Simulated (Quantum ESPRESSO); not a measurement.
# MgO (Periclase): zone-centre phonons, part 3 of 4

Which modes does MgO (Periclase) have at the zone centre?

Quantum ESPRESSO 7.5; DFT LDA, scalar-relativistic, plane waves, PseudoDojo norm-conserving pseudopotentials.

So far. Step 6 (Modes with the sum rule): The rule moves no optical mode by more than 0.1 cm⁻¹. Step 7 (The LO-TO splitting (1 0 0)): The field moves one mode, from 409 to 717 cm⁻¹; the others stay.

The database entry behind the starting cell differs from later determinations by our own check (about 0.1 % long), so it need not match the best structure at ambient conditions.

### Step 9. Zone-centre response, volume × 0.94

It starts from a fresh copy of the ground state of step 8.

Input file ph.in:

```
phonons
&inputph
   prefix = 'x'
   outdir = './tmp'
   fildyn = 's.dyn'
   tr2_ph = 1.0d-18
   epsil = .true.
/
0.000000000000 0.000000000000 0.000000000000
```

Command:

```
$ OMP_NUM_THREADS=1 mpirun -n 4 ph.x -nk 4 -in ph.in > ph.out
```

Output:

```text
[banners, grids, parts of the stress and lines that vanish by symmetry left out]
[banner, memory and clock lines left out]
Program PHONON v.7.5

     ./tmp/x.save/

     IMPORTANT: XC functional enforced from input :
     Exchange-correlation= PW
                           (   1   4   0   0   0   0   0)
     Any further DFT definition will be discarded
     Please, verify this is what you really want

     G-vector sticks info

     Reading collected, re-writing distributed wavefunctions in ./tmp/

     Number and degeneracy of irreps per q-point
       N         xq(1)         xq(2)         xq(3)   N irreps
       1   0.000000000   0.000000000   0.000000000       2
        3   3

     Calculation of q =    0.0000000   0.0000000   0.0000000

     phonons

     bravais-lattice index     =            2
     lattice parameter (alat)  =       7.7014  a.u.
     unit-cell volume          =     114.1941 (a.u.)^3
     number of atoms/cell      =            2
     number of atomic types    =            2
     kinetic-energy cut-off    =      92.0000  Ry
     charge density cut-off    =     368.0000  Ry
     convergence threshold     =      1.0E-18
     beta                      =       0.7000
     number of iterations used =            4
     Exchange-correlation= PW
                           (   1   4   0   0   0   0   0)

     celldm(1)=    7.70137  celldm(2)=    0.00000  celldm(3)=    0.00000
     celldm(4)=    0.00000  celldm(5)=    0.00000  celldm(6)=    0.00000

     crystal axes: (cart. coord. in units of alat)
               a(1) = ( -0.5000  0.0000  0.5000 )
               a(2) = (  0.0000  0.5000  0.5000 )
               a(3) = ( -0.5000  0.5000  0.0000 )

     reciprocal axes: (cart. coord. in units 2 pi/alat)
               b(1) = ( -1.0000 -1.0000  1.0000 )
               b(2) = (  1.0000  1.0000  1.0000 )
               b(3) = ( -1.0000  1.0000 -1.0000 )

     Atoms inside the unit cell:

     Cartesian axes

     site n.  atom      mass           positions (alat units)
        1  Mg     24.3050   tau(    1) = (    0.00000    0.00000    0.00000  )
        2  O      15.9990   tau(    2) = (   -0.50000    0.50000    0.50000  )

     Computing dynamical matrix for
                    q = (   0.0000000   0.0000000   0.0000000 )

     49 Sym.Ops. (with q -> -q+G )

     G cutoff =  552.8711  (  13635 G-vectors)     FFT grid: ( 36, 36, 36)
     number of k points=    72
                       cart. coord. in units 2pi/alat
        k(    1) = (   0.0000000   0.0000000   0.0000000), wk =   0.0011574
        k(    2) = (  -0.0833333   0.0833333  -0.0833333), wk =   0.0092593
        k(    3) = (  -0.1666667   0.1666667  -0.1666667), wk =   0.0092593
        [... further k-points left out ...]

     PseudoPot. # 1 for Mg read from file:
     ./pseudo/Mg.upf
     Pseudo is Norm-conserving, Zval = 10.0
     Using radial grid of 1510 points,  4 beta functions with:
                l(1) =   0
                l(2) =   0
                l(3) =   1
                l(4) =   1

     PseudoPot. # 2 for O  read from file:
     ./pseudo/O.upf
     Pseudo is Norm-conserving + core correction, Zval =  6.0
     Using radial grid of  926 points,  5 beta functions with:
                l(1) =   0
                l(2) =   0
                l(3) =   1
                l(4) =   1
                l(5) =   2

     Mode symmetry, O_h (m-3m)  point group:

     Electric field:
     Dielectric constant
     Born effective charges as d Force / d E

     Atomic displacements:
     There are    2 irreducible representations

     Representation     1      3 modes -  To be done

     Representation     2      3 modes -  To be done

     Alpha used in Ewald sum =   2.8000

     Electric Fields Calculation

      iter #   1   av.it.:   5.8
      thresh= 1.000E-02 alpha_mix =  0.700 |ddv_scf|^2 =  8.275E-09

      iter #   2   av.it.:  11.3
      thresh= 9.097E-06 alpha_mix =  0.700 |ddv_scf|^2 =  8.541E-11

      iter #   3   av.it.:  11.5
      thresh= 9.242E-07 alpha_mix =  0.700 |ddv_scf|^2 =  6.153E-12

      iter #   4   av.it.:  11.5
      thresh= 2.480E-07 alpha_mix =  0.700 |ddv_scf|^2 =  7.121E-14

      iter #   5   av.it.:  11.4
      thresh= 2.668E-08 alpha_mix =  0.700 |ddv_scf|^2 =  1.807E-16

      iter #   6   av.it.:  11.6
      thresh= 1.344E-09 alpha_mix =  0.700 |ddv_scf|^2 =  9.290E-19

     End of electric fields calculation

          Dielectric constant in cartesian axis

          (       3.111179954       0.000000000       0.000000000 )
          (       0.000000000       3.111179954      -0.000000000 )
          (       0.000000000       0.000000000       3.111179954 )

          Effective charges (d Force / dE) in cartesian axis without acoustic sum rule applied (asr)

           atom    1  Mg    Mean Z*:        1.94661
      Ex  (        1.94661        0.00000        0.00000 )
      Ey  (        0.00000        1.94661       -0.00000 )
      Ez  (        0.00000       -0.00000        1.94661 )
           atom    2  O     Mean Z*:       -1.94637
      Ex  (       -1.94637        0.00000        0.00000 )
      Ey  (        0.00000       -1.94637        0.00000 )
      Ez  (        0.00000        0.00000       -1.94637 )

          Effective charges Sum: Mean:        0.00024
              0.00024        0.00000        0.00000
              0.00000        0.00024       -0.00000
              0.00000       -0.00000        0.00024

          Effective charges (d Force / dE) in cartesian axis with asr applied:
           atom    1  Mg    Mean Z*:        1.94649
      E*x (        1.94649       -0.00000        0.00000 )
      E*y (       -0.00000        1.94649       -0.00000 )
      E*z (        0.00000       -0.00000        1.94649 )
           atom    2  O     Mean Z*:       -1.94649
      E*x (       -1.94649        0.00000       -0.00000 )
      E*y (        0.00000       -1.94649        0.00000 )
      E*z (       -0.00000        0.00000       -1.94649 )

     Representation #   1 modes #   1   2   3

     Self-consistent Calculation

      iter #   1   av.it.:   6.9
      thresh= 1.000E-02 alpha_mix =  0.700 |ddv_scf|^2 =  1.151E-06

      iter #   2   av.it.:  11.6
      thresh= 1.073E-04 alpha_mix =  0.700 |ddv_scf|^2 =  5.544E-09

      iter #   3   av.it.:  11.7
      thresh= 7.446E-06 alpha_mix =  0.700 |ddv_scf|^2 =  1.386E-10

      iter #   4   av.it.:  11.7
      thresh= 1.177E-06 alpha_mix =  0.700 |ddv_scf|^2 =  9.974E-13

      iter #   5   av.it.:  11.8
      thresh= 9.987E-08 alpha_mix =  0.700 |ddv_scf|^2 =  6.441E-16

      iter #   6   av.it.:  12.0
      thresh= 2.538E-09 alpha_mix =  0.700 |ddv_scf|^2 =  2.215E-17

      iter #   7   av.it.:  12.2
      thresh= 4.706E-10 alpha_mix =  0.700 |ddv_scf|^2 =  7.339E-20

     End of self-consistent calculation

     Convergence has been achieved

     Representation #   2 modes #   4   5   6

     Self-consistent Calculation

      iter #   1   av.it.:   7.8
      thresh= 1.000E-02 alpha_mix =  0.700 |ddv_scf|^2 =  4.560E-06

      iter #   2   av.it.:  11.8
      thresh= 2.135E-04 alpha_mix =  0.700 |ddv_scf|^2 =  1.909E-08

      iter #   3   av.it.:  12.2
      thresh= 1.382E-05 alpha_mix =  0.700 |ddv_scf|^2 =  8.934E-11

      iter #   4   av.it.:  12.0
      thresh= 9.452E-07 alpha_mix =  0.700 |ddv_scf|^2 =  5.048E-12

      iter #   5   av.it.:  12.1
      thresh= 2.247E-07 alpha_mix =  0.700 |ddv_scf|^2 =  2.544E-14

      iter #   6   av.it.:  12.0
      thresh= 1.595E-08 alpha_mix =  0.700 |ddv_scf|^2 =  3.839E-17

      iter #   7   av.it.:  11.7
      thresh= 6.196E-10 alpha_mix =  0.700 |ddv_scf|^2 =  2.728E-18

      iter #   8   av.it.:  12.2
      thresh= 1.652E-10 alpha_mix =  0.700 |ddv_scf|^2 =  4.628E-21

     End of self-consistent calculation

     Convergence has been achieved

     Number of q in the star =    1
     List of q in the star:
          1   0.000000000   0.000000000   0.000000000

          Dielectric constant in cartesian axis

          (       3.111179954       0.000000000       0.000000000 )
          (       0.000000000       3.111179954      -0.000000000 )
          (       0.000000000       0.000000000       3.111179954 )

          Effective charges (d Force / dE) in cartesian axis without acoustic sum rule applied (asr)

           atom    1  Mg    Mean Z*:        1.94661
      Ex  (        1.94661        0.00000        0.00000 )
      Ey  (        0.00000        1.94661       -0.00000 )
      Ez  (        0.00000       -0.00000        1.94661 )
           atom    2  O     Mean Z*:       -1.94637
      Ex  (       -1.94637        0.00000        0.00000 )
      Ey  (        0.00000       -1.94637        0.00000 )
      Ez  (        0.00000        0.00000       -1.94637 )

          Effective charges Sum: Mean:        0.00024
              0.00024        0.00000        0.00000
              0.00000        0.00024       -0.00000
              0.00000       -0.00000        0.00024

          Effective charges (d Force / dE) in cartesian axis with asr applied:
           atom    1  Mg    Mean Z*:        1.94649
      E*x (        1.94649       -0.00000        0.00000 )
      E*y (       -0.00000        1.94649       -0.00000 )
      E*z (        0.00000       -0.00000        1.94649 )
           atom    2  O     Mean Z*:       -1.94649
      E*x (       -1.94649        0.00000       -0.00000 )
      E*y (        0.00000       -1.94649        0.00000 )
      E*z (       -0.00000        0.00000       -1.94649 )

     Diagonalizing the dynamical matrix

     q = (    0.000000000   0.000000000   0.000000000 )

 **************************************************************************
     freq (    1) =       0.087600 [THz] =       2.922026 [cm-1]
     freq (    2) =       0.087600 [THz] =       2.922026 [cm-1]
     freq (    3) =       0.087600 [THz] =       2.922026 [cm-1]
     freq (    4) =      14.062118 [THz] =     469.061752 [cm-1]
     freq (    5) =      14.062118 [THz] =     469.061752 [cm-1]
     freq (    6) =      14.062118 [THz] =     469.061752 [cm-1]
 **************************************************************************

     Mode symmetry, O_h (m-3m)  point group:

     freq (   1-   3) =          2.9  [cm-1]   --> T_1u G_15  G_4- I
     freq (   4-   6) =        469.1  [cm-1]   --> T_1u G_15  G_4- I
```

Elapsed: 1.8 min, on 4 MPI ranks of Intel Xeon Platinum 8259CL at 2.50GHz (Skylake/Cascade Lake), shared host; 7.2 min of CPU time.

This step gave:

```
miss of the charge sum rule                                       : 2.40e-4 e
largest acoustic frequency at the zone centre before the sum rule : 2.92 cm⁻¹
highest optical zone-centre mode (no LO-TO term)                  : 469.1 cm⁻¹
lowest optical zone-centre mode                                   : 469.1 cm⁻¹
mean high-frequency dielectric constant                           : 3.111
largest Born charge in size (third of the trace)                  : 1.947 e
```

Born charge (rows field, columns displacement), before the sum rule (e), principal values of the symmetric part by kind of site:

```csv
atom,atoms with these values,low,middle,high,mean
Mg1,1,1.95,1.95,1.95,1.95
O2,1,-1.95,-1.95,-1.95,-1.95
```

In full for O2:

```
-1.95  0.00  0.00
 0.00 -1.95  0.00
 0.00  0.00 -1.95
```

High-frequency dielectric tensor:

```
3.11 0.00 0.00
0.00 3.11 0.00
0.00 0.00 3.11
```

The highest optical mode without the LO-TO term lies at 469.1 cm⁻¹.

### Step 10. Ground state, volume × 0.97

Input file scf.in:

```
&control
   calculation = 'scf'
   prefix = 'x'
   outdir = './tmp'
   pseudo_dir = './pseudo'
   tprnfor = .true.
   tstress = .true.
/
&system
   ibrav = 2
   celldm(1) = 7.78244152
   nat = 2
   ntyp = 2
   ecutwfc = 92.0
   occupations = 'fixed'
   nbnd = 10
/
&electrons
   conv_thr = 1.0d-12
   mixing_beta = 0.7
   electron_maxstep = 100
/
ATOMIC_SPECIES
 Mg     24.3050  Mg.upf
 O      15.9990  O.upf
ATOMIC_POSITIONS crystal
 Mg     0.000000000   0.000000000   0.000000000
 O      0.500000000   0.500000000   0.500000000
K_POINTS automatic
 12 12 12 0 0 0
```

Command:

```
$ OMP_NUM_THREADS=1 mpirun -n 4 pw.x -nk 4 -in scf.in > scf.out
```

Output:

```text
[banners, grids, parts of the stress and lines that vanish by symmetry left out]
[banner, memory and clock lines left out]
Program PWSCF v.7.5

[...]
kinetic-energy cutoff     =      92.0000  Ry
     charge density cutoff     =     368.0000  Ry
     scf convergence threshold =      1.0E-12
[...]
Exchange-correlation= SLA  PW   NOGX NOGC
                           (   1   4   0   0   0   0   0)
[...]
48 Sym. Ops., with inversion, found
[...]
number of k points=    72
[...]
End of self-consistent calculation
[...]
highest occupied, lowest unoccupied level (ev):     8.5518   13.9324
!    total energy              =    -151.83454370 Ry
[...]
convergence has been achieved in  12 iterations
[...]
atom    1 type  1   force =    -0.00000000   -0.00000000    0.00000000
     atom    2 type  2   force =     0.00000000    0.00000000    0.00000000
     Total force =     0.000000     Total SCF correction =     0.000000
[...]
total   stress  (Ry/bohr**3)                   (kbar)     P=       55.76
[...]
XML data file, charge density, pseudopotentials, collected wavefunctions
```

Wall time 7.8 s (4 MPI ranks); 30 s of CPU time.

This step gave:

- volume per atom: 8.731 Å³
- pressure: 5.576 GPa
- gap on the k-mesh: 5.381 eV

### Step 11. Linear response at Γ, volume × 0.97

It starts from a fresh copy of the ground state of step 10.

ph.in is that of step 9.

Command:

```
$ OMP_NUM_THREADS=1 mpirun -n 4 ph.x -nk 4 -in ph.in > ph.out
```

Output:

```text
[banners, grids, parts of the stress and lines that vanish by symmetry left out]
[banner, memory and clock lines left out]
Program PHONON v.7.5

[...]
Exchange-correlation= PW
                           (   1   4   0   0   0   0   0)
[...]
kinetic-energy cut-off    =      92.0000  Ry
     charge density cut-off    =     368.0000  Ry
     convergence threshold     =      1.0E-18
[...]
Exchange-correlation= PW
                           (   1   4   0   0   0   0   0)
[...]
q = (   0.0000000   0.0000000   0.0000000 )
     49 Sym.Ops. (with q -> -q+G )
     G cutoff =  564.5726  (  14163 G-vectors)     FFT grid: ( 36, 36, 36)
     number of k points=    72
[...]
Mode symmetry, O_h (m-3m)  point group:
[...]
Dielectric constant
[...]
End of electric fields calculation
          Dielectric constant in cartesian axis
          (       3.140264891       0.000000000       0.000000000 )
[...]
Ey  (        0.00000        1.95929        0.00000 )
      Ez  (       -0.00000        0.00000        1.95929 )
           atom    2  O     Mean Z*:       -1.95904
      Ex  (       -1.95904       -0.00000       -0.00000 )
      Ey  (       -0.00000       -1.95904        0.00000 )
      Ez  (       -0.00000        0.00000       -1.95904 )
          Effective charges Sum: Mean:        0.00025
[...]
Effective charges (d Force / dE) in cartesian axis with asr applied:
           atom    1  Mg    Mean Z*:        1.95917
[...]
atom    2  O     Mean Z*:       -1.95917
[...]
q = (    0.000000000   0.000000000   0.000000000 )
[...]
freq (    1) =       0.082382 [THz] =       2.747955 [cm-1]
     freq (    2) =       0.082382 [THz] =       2.747955 [cm-1]
     freq (    3) =       0.082382 [THz] =       2.747955 [cm-1]
     freq (    4) =      13.143125 [THz] =     438.407461 [cm-1]
     freq (    5) =      13.143125 [THz] =     438.407461 [cm-1]
     freq (    6) =      13.143125 [THz] =     438.407461 [cm-1]
[...]
Mode symmetry, O_h (m-3m)  point group:
     freq (   1-   3) =          2.7  [cm-1]   --> T_1u G_15  G_4- I
     freq (   4-   6) =        438.4  [cm-1]   --> T_1u G_15  G_4- I
```

Run time: 1.9 min. Hardware: 4 MPI ranks.

Numbers from this step:

```
miss of the charge sum rule                                       : 2.50e-4 e
largest acoustic frequency at the zone centre before the sum rule : 2.75 cm⁻¹
highest optical zone-centre mode (no LO-TO term)                  : 438.4 cm⁻¹
lowest optical zone-centre mode                                   : 438.4 cm⁻¹
mean high-frequency dielectric constant                           : 3.140
largest Born charge in size (third of the trace)                  : 1.959 e
```

Born charge (rows field, columns displacement), before the sum rule (e), principal values of the symmetric part by kind of site:

```
atom  atoms with these values    low  middle   high   mean
 Mg1                        1   1.96    1.96   1.96   1.96
  O2                        1  -1.96   -1.96  -1.96  -1.96
```

In full for O2:

```
-1.96  0.00  0.00
 0.00 -1.96  0.00
 0.00  0.00 -1.96
```

The highest optical mode without the LO-TO term lies at 438.4 cm⁻¹, -30.6 from the run before.

### Step 12. Self-consistent run for the response, volume × 1.03

scf.in: that of step 10 with these lines changed.

```diff
@@ -10,3 +10,3 @@
    ibrav = 2
-   celldm(1) = 7.78244152
+   celldm(1) = 7.93970493
    nat = 2
```

Command:

```
$ OMP_NUM_THREADS=1 mpirun -n 4 pw.x -nk 4 -in scf.in > scf.out
```

Output:

```text
[banners, grids, parts of the stress and lines that vanish by symmetry left out]
[banner, memory and clock lines left out]
Program PWSCF v.7.5

[...]
kinetic-energy cutoff     =      92.0000  Ry
     charge density cutoff     =     368.0000  Ry
     scf convergence threshold =      1.0E-12
[...]
Exchange-correlation= SLA  PW   NOGX NOGC
                           (   1   4   0   0   0   0   0)
[...]
48 Sym. Ops., with inversion, found
[...]
number of k points=    72
[...]
End of self-consistent calculation
[...]
highest occupied, lowest unoccupied level (ev):     7.7836   12.5476
!    total energy              =    -151.83461333 Ry
[...]
convergence has been achieved in  15 iterations
[...]
atom    1 type  1   force =    -0.00000000   -0.00000000   -0.00000000
     atom    2 type  2   force =     0.00000000    0.00000000    0.00000000
     Total force =     0.000000     Total SCF correction =     0.000000
[...]
total   stress  (Ry/bohr**3)                   (kbar)     P=      -47.98
[...]
XML data file, charge density, pseudopotentials, collected wavefunctions
```

It took 9 s on 4 MPI ranks; 35 s of CPU time.

This step gave:

| Quantity | Value |
| --- | --- |
| volume per atom | 9.271 Å³ |
| pressure | -4.798 GPa |
| gap on the k-mesh | 4.764 eV |

### Step 13. Linear response at Γ, volume × 1.03

It starts from a fresh copy of the ground state of step 12.

ph.in is that of step 11.

Command:

```
$ OMP_NUM_THREADS=1 mpirun -n 4 ph.x -nk 4 -in ph.in > ph.out
```

Output:

```text
[banners, grids, parts of the stress and lines that vanish by symmetry left out]
[banner, memory and clock lines left out]
Program PHONON v.7.5

[...]
Exchange-correlation= PW
                           (   1   4   0   0   0   0   0)
[...]
kinetic-energy cut-off    =      92.0000  Ry
     charge density cut-off    =     368.0000  Ry
     convergence threshold     =      1.0E-18
[...]
Exchange-correlation= PW
                           (   1   4   0   0   0   0   0)
[...]
q = (   0.0000000   0.0000000   0.0000000 )
     49 Sym.Ops. (with q -> -q+G )
     G cutoff =  587.6203  (  15009 G-vectors)     FFT grid: ( 36, 36, 36)
     number of k points=    72
[...]
Mode symmetry, O_h (m-3m)  point group:
[...]
Dielectric constant
[...]
End of electric fields calculation
          Dielectric constant in cartesian axis
          (       3.204381409       0.000000000       0.000000000 )
[...]
Ey  (        0.00000        1.98412       -0.00000 )
      Ez  (        0.00000       -0.00000        1.98412 )
           atom    2  O     Mean Z*:       -1.98386
      Ex  (       -1.98386       -0.00000        0.00000 )
      Ey  (       -0.00000       -1.98386       -0.00000 )
      Ez  (        0.00000       -0.00000       -1.98386 )
          Effective charges Sum: Mean:        0.00027
[...]
Effective charges (d Force / dE) in cartesian axis with asr applied:
           atom    1  Mg    Mean Z*:        1.98399
[...]
atom    2  O     Mean Z*:       -1.98399
[...]
q = (    0.000000000   0.000000000   0.000000000 )
[...]
freq (    1) =       0.071879 [THz] =       2.397628 [cm-1]
     freq (    2) =       0.071879 [THz] =       2.397628 [cm-1]
     freq (    3) =       0.071879 [THz] =       2.397628 [cm-1]
     freq (    4) =      11.419263 [THz] =     380.905621 [cm-1]
     freq (    5) =      11.419263 [THz] =     380.905621 [cm-1]
     freq (    6) =      11.419263 [THz] =     380.905621 [cm-1]
[...]
Mode symmetry, O_h (m-3m)  point group:
     freq (   1-   3) =          2.4  [cm-1]   --> T_1u G_15  G_4- I
     freq (   4-   6) =        380.9  [cm-1]   --> T_1u G_15  G_4- I
```

Wall time 1.9 min (4 MPI ranks); 7.6 min of CPU time.

Numbers from this step:

```yaml
miss_of_the_charge_sum_rule: 2.60e-4 e
largest_acoustic_frequency_at_the_zone_centre_before_the_sum_rule: 2.4 cm⁻¹
highest_optical_zone_centre_mode_no_lo_to_term: 380.9 cm⁻¹
lowest_optical_zone_centre_mode: 380.9 cm⁻¹
mean_high_frequency_dielectric_constant: 3.204
largest_born_charge_in_size_third_of_the_trace: 1.984 e
```

Born charge (rows field, columns displacement), before the sum rule (e), principal values of the symmetric part by kind of site:

```
atom  atoms with these values    low  middle   high   mean
 Mg1                        1   1.98    1.98   1.98   1.98
  O2                        1  -1.98   -1.98  -1.98  -1.98
```

In full for O2:

```
-1.98  0.00  0.00
 0.00 -1.98  0.00
 0.00  0.00 -1.98
```

The highest optical mode without the LO-TO term lies at 380.9 cm⁻¹, -57.5 from the run before.

(Part 3 of 4 ends here.)

[Host names and launcher messages were left out of these logs when they were recorded.]

[Logs are printed without paths, hosts, clocks, repeated set-up lines and the standing remarks that a program may print on its own settings, such as how far it seeks lower states.]

[Hosts, paths, dates, database ids (printed as entryN), source tags and the programs' standing remarks are cut or masked in the printed files.]
